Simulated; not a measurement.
Computed with an electronic-structure code, DFT PBE, scalar-relativistic, plane waves, PAW. Several structures of Ta2SiO3 were relaxed, and the powder pattern of one of them was computed from 10° to 70° in 2θ (λ = 1.5406 Å; lines under 1 % are left out).

Cu Kα1 powder pattern (kinematic, no thermal factors).
```tsv
2θ (°)	relative intensity
16.93	8
21.44	75
26.37	64
34.12	100
34.24	33
35.09	19
36.69	11
39.91	1
41.54	1
43.69	11
45.74	8
46.42	39
51.71	40
51.76	10
52.41	7
53.54	9
54.29	10
57.23	9
59.04	9
60.65	11
61.01	8
61.23	21
65.46	7
65.64	3
67.32	3
67.63	10
```

Question: Which structure gives it?
A.

```
Ta Si O
1.0
     5.02591    0.00000    0.00000
    -2.51295    4.35257    0.00000
     0.00000    0.00000    3.22304
Ta Si O
2 1 3
Direct
  0.33333 0.66667 0.50000
  0.66667 0.33333 0.50000
  0.00000 0.00000 0.00000
  0.59322 0.00000 0.00000
  0.00000 0.59322 0.00000
  0.40678 0.40678 0.00000
```

B.

```
Ta Si O
1.0
     3.03485    0.00000    0.00000
     0.00000    3.37670    4.14037
     0.00000   -3.37670    4.14037
Ta Si O
2 1 3
Direct
  0.50000 0.47118 0.47118
  0.00000 0.03512 0.03512
  0.00000 0.71593 0.71593
  0.50000 0.79639 0.17298
  0.50000 0.17298 0.79639
  0.00000 0.28840 0.28840
```

C.

```
Ta Si O
1.0
     5.01499    0.00000    0.00000
    -0.12254    5.05752    0.00000
    -0.09162   -0.05485    6.78120
Ta Si O
4 2 6
Direct
  0.72240 0.00923 0.80292
  0.28049 0.50256 0.79876
  0.27760 0.99077 0.19708
  0.71951 0.49744 0.20123
  0.50269 0.75104 0.50627
  0.49732 0.24896 0.49373
  0.99536 0.26220 0.73340
  0.01085 0.76524 0.84424
  0.49167 0.24894 0.98459
  0.00464 0.73780 0.26660
  0.98915 0.23476 0.15576
  0.50833 0.75106 0.01541
```

D.

```
Ta Si O
1.0
     2.71710    0.00000    0.00000
     0.00000    2.71710    0.00000
     0.00000    0.00000   13.39356
Ta Si O
2 1 3
Direct
  0.50000 0.50000 0.39257
  0.50000 0.50000 0.60743
  0.50000 0.50000 0.00000
  0.00000 0.00000 0.68266
  0.00000 0.00000 0.31734
  0.00000 0.00000 0.50000
```

Answer: B. Its strongest line, at 2θ = 34.12°, has d = λ/(2 sin θ) = 2.625 Å and is the (1 1 1) reflection of the conventional Amm2 cell with a = 3.035 Å, b = 6.753 Å, c = 8.281 Å. The others have their strongest lines at 35.7° (A); 28.1° (C); 47.6° (D).

The cells needn't be stable.
